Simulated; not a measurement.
LaNi2P2 with kpoints.mp_grid.grid changed

All numbers are calculated (r2SCAN, no spin polarisation, no spin-orbit coupling; PAW set soft_2, 500 eV, k-mesh 12×12×12), not measured. These are the settings of the reference run.

Cell:

```
La Ni P
1.0
    -1.99552    1.99552    4.85172
     1.99552   -1.99552    4.85172
     1.99552    1.99552   -4.85172
La Ni P
1 2 2
Direct
  0.00000 0.00000 0.00000
  0.75000 0.25000 0.50000
  0.25000 0.75000 0.50000
  0.36516 0.36516 0.00000
  0.63484 0.63484 0.00000
```

The reference run of this cell is solved again as a single point with these keys changed:

| key | reference run | changed run |
| --- | --- | --- |
| kpoints.mp_grid.grid | [12, 12, 12] | [18, 18, 18] |

Task: Does this change matter?

Result: 

```
                                    quantity  reference run  changed run
energy, changed less reference (meV an atom)              0          0.5
                              pressure (GPa)            0.0          0.0
                        largest force (eV/Å)           0.00         0.00
                        gap on the mesh (eV)           0.00         0.00
```

The results hardly move, so this setting matters little here. It took 10 iterations from the trained starting density.

Caveats: the reference run: a metal with Cr, Mn, Fe, Co or Ni was run without spin, and may be magnetic; a single point, atoms not relaxed again.

Of two timed runs behind this (inputs of 5 atoms), the shorter needed 24 s of wall time and the longer 48 s, on 8 threads of Arm Neoverse V2. Of these: r2SCAN cell relaxation, 48 s. Launch command: `dft run input.yaml --threads 8 --pin off --max-ram 14336MiB --backend cpu --events-out ev --progress --plain --runs-dir out`. The hosts were shared, and the program was a development build.
